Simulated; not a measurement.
# Rolling up BAs: bending stiffness from tube energies

All numbers below come from DFT PBE, scalar-relativistic, plane waves, PAW.

Cutoff 420 eV, Γ-centred meshes of like density (1×1×14 for the 12-atom cell), Gaussian smearing of 0.05 eV, energies at zero smearing and 0 K, each start's symmetry kept, no spin polarisation.

Tubes are rolled from the relaxed BAs monolayer (P-6m2, bond 1.95 Å, gap on the mesh 0.76 eV), with B inside where it is buckled; atoms and period are relaxed, and energies count from the flat sheet.

The flat sheet has 4.96 Å² an atom. The widest tube, (3,3), ends at a mean diameter of 5.72 Å and 108.6 meV/atom over the sheet.

Take the bending stiffness from it and predict the energy of (4,0) (diameter 4.54 Å).

A thin elastic sheet bent to radius ρ stores D/2ρ² per area, so E = 2DS/d² per atom. The widest tube gives D = E d²/2S = 0.1086 × 5.72² / (2 × 4.96) = 0.36 eV. Then
| tube | d (Å) | 2DS/d² (meV/atom) | computed (meV/atom) | gap on mesh (eV) |
| --- | --- | --- | --- | --- |
| (3,3) | 5.72 | 108.6 | 108.6 | 1.60 |
| (4,0) | 4.54 | 172.3 | 190.1 | 0.05 |

The computed energies fall as d^-2.4. With the diameters of the rolled, unrelaxed sheet (5.60, 4.31 Å) the law would give 183.3 meV/atom, so the choice of diameter matters in narrow tubes. The largest miss lies above the law: at such curvature the response needn't stay quadratic (angles close, bonds can rehybridise), and chirality can matter too. The flat sheet's gap on its mesh is 0.76 eV.

Gaps under about 0.2 eV rest on few k points and may close between them.

Time and hardware: 3 timed runs behind this (PBE cell relaxation; inputs of 2 to 16 atoms) needed 3.5 to 59 s of wall time each, on 4 threads of Arm Neoverse V1 or Intel Xeon 6975P-C (Granite Rapids). Launch command of the longest: `dft run input.yaml --threads 4 --pin off --max-ram 11264MiB --backend cpu --events-out ev --progress --plain --runs-dir out`. The hosts were shared, and the program was a development build.
